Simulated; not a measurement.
Strain and the gap of CaF2 (fluorite)

CaF2 built on the fluorite prototype, relaxed with r2SCAN. It is cubic, Fm-3m (No. 225); conventional cell a = 5.439 Å, 13.41 Å³ an atom. Around Ca lie 8 F at 2.36 Å; around F lie 4 Ca at 2.36 Å.

The axes x, y and z are those of this cell:
```
Ca F
1.0
     0.00000    2.71959    2.71959
     2.71959    0.00000    2.71959
     2.71959    2.71959    0.00000
Ca F
1 2
Direct
  0.00000 0.00000 0.00000
  0.25000 0.25000 0.25000
  0.75000 0.75000 0.75000
```

Unstrained: With PBE the valence top lies at X and the conduction bottom at Γ, 7.376 eV higher; the smallest vertical gap, at Γ, is 7.633 eV. The r2SCAN gap is indirect, 8.032 eV (X to Γ), below the direct gap of 8.293 eV at Γ. HSE06 gives an indirect gap of 9.449 eV, from X to Γ; the least direct gap is 9.719 eV at Γ. Meshes: PBE 8×8×8, r2SCAN 8×8×8, HSE06 6×6×6. Strains are changes of length per length. After each strain the atoms were relaxed again with r2SCAN within the symmetry that the strain leaves, so tilts or polar shifts that break it weren't tested; points keep the names that they have in the unstrained zone. No spin polarisation and no zero-point or thermal motion.

Changes of the least gap in eV (an overlap counts as a negative gap):

| strain | volume change (%) | space group | PBE | r2SCAN | HSE06 | energy rise, r2SCAN (meV/atom) |
| --- | --- | --- | --- | --- | --- | --- |
| epitaxial -3.0 % in the plane normal to [111], free normal strain +3.16 % | -2.9 | R-3m | +0.185 | +0.189 | +0.199 | 11.1 |
| epitaxial +5.0 % in the xy plane, free normal strain -2.40 % | +7.6 | I4/mmm | -0.803 | -0.810 | -0.827 | 37.1 |
| isotropic -5.0 % on every length | -14.3 | Fm-3m | +0.981 | +0.980 | +1.043 | 101.0 |
| isotropic +0.5 % on every length | +1.5 | Fm-3m | -0.090 | -0.090 | -0.095 | 0.8 |
| uniaxial +3.0 % along z | +3.0 | I4/mmm | -0.252 | -0.254 | -0.262 | 6.2 |

Epitaxial -3.0 % in the plane normal to [111], free normal strain +3.16 %. HSE06: the gap goes from 9.449 to 9.648 eV (+0.199 eV). Stress change with r2SCAN, compression positive: xx +3.05, yy +3.05, zz +3.05, xy -1.52, xz -1.52, yz -1.52 GPa.

Epitaxial +5.0 % in the xy plane, free normal strain -2.40 %. HSE06: the gap goes from 9.449 to 8.622 eV (-0.827 eV). Stress change with r2SCAN, compression positive: xx -8.30, yy -8.30, zz -0.01 GPa.

Isotropic -5.0 % on every length. HSE06: the gap goes from 9.449 to 10.492 eV (+1.043 eV). Stress change with r2SCAN, compression positive: xx +19.48, yy +19.48, zz +19.48 GPa. For HSE06, dE_g/d ln V = -6.8 eV over this step.

Isotropic +0.5 % on every length. HSE06: the gap goes from 9.449 to 9.354 eV (-0.095 eV). Stress change with r2SCAN, compression positive: xx -1.30, yy -1.30, zz -1.30 GPa. For HSE06, dE_g/d ln V = -6.4 eV over this step.

Uniaxial +3.0 % along z, other directions held. HSE06: the gap goes from 9.449 to 9.187 eV (-0.262 eV). Stress change with r2SCAN, compression positive: xx -1.29, yy -1.29, zz -4.84 GPa.

The meshes of the hybrids are coarse, so their gaps aren't converged to the digits shown.

Wall-clock times with 3 atoms in the input: PBE single point (6 runs), 0.8 to 1.7 s each; r2SCAN single point (6 runs), 1.9 to 3.5 s each; HSE06 single point (6 runs), 28 to 48 s each. They ran on 2 threads (processor not recorded). The times give a sense of scale, and aren't a controlled comparison. The program was a development build.
